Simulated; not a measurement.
Structures of SiTe3: which is lowest?

Plane-wave DFT with scalar-relativistic PAW potentials, cutoff 420 eV, Γ-centred meshes chosen by cell and gap, Gaussian smearing with energies taken to zero width. Every cell was relaxed (cell and atoms) in a run of its own, within the symmetry of its start. Functional: PBE.

Relaxed structures (starts from databases or built by putting these elements on another compound's sites):
A. Fm-3m, 4 atoms in the computed cell, a = 7.446 Å; sites (symmetry × multiplicity) Si m-3m × 4, Te -43m × 8 + m-3m × 4; start: built
B. Pm-3m, 4 atoms in the computed cell, a = 5.348 Å; sites (symmetry × multiplicity) Si m-3m × 1, Te 4/mm.m × 3; start: built
C. P6_3/mmc, 8 atoms in the computed cell, a = 8.291 Å, c = 3.872 Å; sites (symmetry × multiplicity) Si -6m2 × 2, Te mm2 × 6; start: built

Problem. Rank them by energy. Could pressure change the order?

Solution.
| structure | group | E − E(lowest) (meV/atom) | V (Å³/atom) | gap on mesh (eV) |
| --- | --- | --- | --- | --- |
| C | P6_3/mmc | 0.0 | 28.81 | 0.00 |
| A | Fm-3m | 242 | 25.80 | 0.00 |
| B | Pm-3m | 295 | 38.24 | 0.00 |

C is lowest, 242 meV/atom under A. A is denser by 3.01 Å³/atom, so pressure favours it: ΔE/ΔV, with ΔE in eV and 1 eV/Å³ = 160.2 GPa, gives about 13 GPa for equal enthalpy if both cells were rigid, a rough figure since the two compress differently. Other structures may lie lower than all of these, and vibrations aren't counted.

Spin-orbit coupling is left out, which matters for the bands of heavy elements.

Cost: 3 timed runs behind this (PBE cell relaxation; inputs of 4 to 8 atoms) took 61 s to 3.9 min of wall time each, on one thread of Intel Xeon Platinum 8259CL (Skylake/Cascade Lake). Launch command: `dft run input.yaml --threads 1 --pin off --max-ram 2560MiB --backend cpu --events-out ev --progress --plain --runs-dir out`. The hosts were shared, and the program was a development build.
